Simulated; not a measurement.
How settings move the G0W0 gap of SnI₂ (fluorite)

SnI₂ in the fluorite structure, relaxed with r2SCAN; one-shot G0W0 without spin-orbit coupling. Note: simulated data, non-magnetic, for a generated structure that need not be the stable one.

```yaml
crystal:
  lattice:
    - [0.00000, 3.91440, 3.91440]
    - [3.91440, 0.00000, 3.91440]
    - [3.91440, 3.91440, 0.00000]
  atoms:
    - { symbol: Sn, position: [0.00000, 0.00000, 0.00000] }
    - { symbol: I, position: [0.25000, 0.25000, 0.25000] }
    - { symbol: I, position: [0.75000, 0.75000, 0.75000] }
```

Gaps are read over the mesh points alone. G0W0 values are finite-basis, finite-mesh values.
```
 start       potentials      frequency model   mesh  empty bands  screening cutoff (eV)  Kohn-Sham gap (eV)  G0W0 gap (eV)       rough cost
   PBE              PAW  contour deformation  4×4×4          451                    140                1.44           2.10   5 core-minutes
   PBE              PAW  contour deformation  4×4×4          828                    210                1.44           2.16  26 core-minutes
 HSE06              PAW  contour deformation  4×4×4          451                    140                2.13           2.39  21 core-minutes
   LDA              PAW  contour deformation  4×4×4          451                    140                1.29           2.05   6 core-minutes
r2SCAN              PAW  contour deformation  4×4×4          451                    140                1.76           2.28   6 core-minutes
   PBE              PAW     Godby-Needs pole  4×4×4          451                    140                1.44           2.07   6 core-minutes
   PBE              PAW  contour deformation  4×4×4          194                     80                1.44           2.00  60 core-seconds
   PBE  norm-conserving  contour deformation  4×4×4          451                    140                1.44           1.96   7 core-minutes
```

The quasiparticle gap on this mesh is 2.16 eV (X to Γ–X (0.50 of the way from Γ)), against 1.44 eV from PBE: +0.72 eV. Renormalisation factors Z lie between 0.69 and 0.77.

Raising bands and cutoff together moves the gap by +0.10 eV (80 to 140 eV), then +0.06 eV (140 to 210 eV); the last step is still large, so the basis limit isn't reached. Starting from HSE06 (2.13 eV against PBE's 1.44 eV) gives 2.39 eV, +0.29 eV from G0W0@PBE at the same screening cutoff. Starting from LDA (1.29 eV against PBE's 1.44 eV) gives 2.05 eV, -0.05 eV from G0W0@PBE at the same screening cutoff. Starting from r2SCAN (1.76 eV against PBE's 1.44 eV) gives 2.28 eV, +0.18 eV from G0W0@PBE at the same screening cutoff. The Godby-Needs plasmon pole differs from contour deformation by -0.03 eV. Norm-conserving potentials (wave cutoff 980 eV against 420 eV) shift the quasiparticle gap by -0.14 eV and the PBE gap by 0.00 eV. r2SCAN runs take a wave cutoff of 500 eV.

Hardware used for the timed runs behind this: 2 threads of Arm Neoverse V2. The hosts were shared, and the program was a development build.
